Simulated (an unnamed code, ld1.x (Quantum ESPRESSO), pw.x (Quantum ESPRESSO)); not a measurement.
# La: does the TM potential hold in the solid?

ld1.x (Quantum ESPRESSO) 7.5 input, shortened:

```
&input
   title='La', zed=57., rel=1, dft='PBE', iswitch=3,
   config='[Xe] 4f0 5d2 6s1 6p0'
 /
 &inputp
   pseudotype=2, tm=.true., lloc=0,
   nlcc=.true.
 /
4
6P  2  1   0.00   0.00  3.75  3.75  0.0
5D  3  2   2.00   0.00  4.00  4.00  0.0
4F  4  3   0.00   0.00  0.90  0.90  0.0
6S  1  0   1.00   0.00  2.80  2.80  0.0
 &test
   configts(1)='4f0 5d2 6s1 6p0'
 /
```

Atomic tests: cutoffs needed: 10 Ry and 15 Ry (the cutoffs (Ry, on a coarse ladder) from which the occupation-weighted sum of valence levels, in a spherical-Bessel basis at the reference potential, stays within 10 and 1 mRy of its value at 400 Ry) The cutoffs count occupied waves only; the empty 4f level needs 300 Ry at the loose tolerance.; ghost test: no extra level below or beside the all-electron valence levels (p, d, f, s tested) (spherical-Bessel basis up to 400 Ry, 20 bohr box); configuration tests: 3 of 7 tests not solved or not reliable.

Crystal test: sc La in pw.x 7.5, no spin, 10³ k-points, Fermi–Dirac smearing 0.01 Ry, cutoffs 50/200 Ry. The lattice is a test structure that the element need not adopt, and mesh and smearing are coarse.

pw.x input:

```
&control
  calculation='scf', prefix='x', pseudo_dir='./', outdir='./tmp', tstress=.true., disk_io='none'
/
&system
  ibrav=0, nat=1, ntyp=1, ecutwfc=50, ecutrho=200, nbnd=8,
  occupations='smearing', smearing='fd', degauss=0.01
/
&electrons
  conv_thr=1e-09, mixing_beta=0.4, electron_maxstep=70
/
ATOMIC_SPECIES
La 1.0 La.UPF
CELL_PARAMETERS angstrom
  3.33249201 0.00000000 0.00000000
  0.00000000 3.33249201 0.00000000
  0.00000000 0.00000000 3.33249201
ATOMIC_POSITIONS crystal
La 0.0000 0.0000 0.0000
K_POINTS automatic
10 10 10 0 0 0
```

```bash
pw.x < La.scf.in > La.scf.out
```

Task: How does the run end?

Result: It converges; the pressure is 1.66 GPa against -0.04 GPa from all-electron LAPW. The largest radius (4.00 bohr) exceeds half the bond length (3.15 bohr), so the spheres overlap, which is one possible source of error among others. This is a poor potential for the solid. Atomic configuration tests: 3 of 7 tests not solved or not reliable. The logarithmic derivative shows an extra or strongly shifted pseudo pole above the reference energy (s near 0.88 Ry). The log shows:

```
     scf convergence threshold =      1.0E-09
     Exchange-correlation= PBE
     number of k points=    56  Fermi-Dirac smearing, width (Ry)=  0.0100
     iteration #  1     ecut=    50.00 Ry     beta= 0.40
     total energy              =      -5.65686921 Ry
     estimated scf accuracy    <       0.01187417 Ry
     iteration #  2     ecut=    50.00 Ry     beta= 0.40
     total energy              =      -5.65576858 Ry
     estimated scf accuracy    <       0.00286780 Ry
     iteration #  3     ecut=    50.00 Ry     beta= 0.40
     total energy              =      -5.65631244 Ry
     estimated scf accuracy    <       0.00003300 Ry
     iteration #  4     ecut=    50.00 Ry     beta= 0.40
     c_bands:  1 eigenvalues not converged
     c_bands:  1 eigenvalues not converged
     c_bands:  2 eigenvalues not converged
     c_bands:  1 eigenvalues not converged
     total energy              =      -5.65635181 Ry
     estimated scf accuracy    <       0.00002665 Ry
     iteration #  5     ecut=    50.00 Ry     beta= 0.40
     total energy              =      -5.65635446 Ry
     estimated scf accuracy    <       0.00000028 Ry
     iteration #  6     ecut=    50.00 Ry     beta= 0.40
     total energy              =      -5.65635476 Ry
     estimated scf accuracy    <       0.00000003 Ry
     iteration #  7     ecut=    50.00 Ry     beta= 0.40
     the Fermi energy is     4.8698 ev
!    total energy              =      -5.65635478 Ry
     estimated scf accuracy    <          6.1E-10 Ry
     smearing contrib. (-TS)   =      -0.00774930 Ry
     The total energy is F=E-TS. E is the sum of the following terms:
     one-electron contribution =       2.87578719 Ry
     hartree contribution      =       0.00576639 Ry
     xc contribution           =      -4.47526602 Ry
     ewald contribution        =      -4.05489304 Ry
     convergence has been achieved in   7 iterations
          total   stress  (Ry/bohr**3)                   (kbar)     P=       16.63
     Message from routine punch:
     Nothing written, as per user request (disk_io='none')
```

Run time: one of the runs behind this took 4.3 s of wall time on one thread of Intel Xeon Platinum 8488C. The machine was shared, so the time is rough.
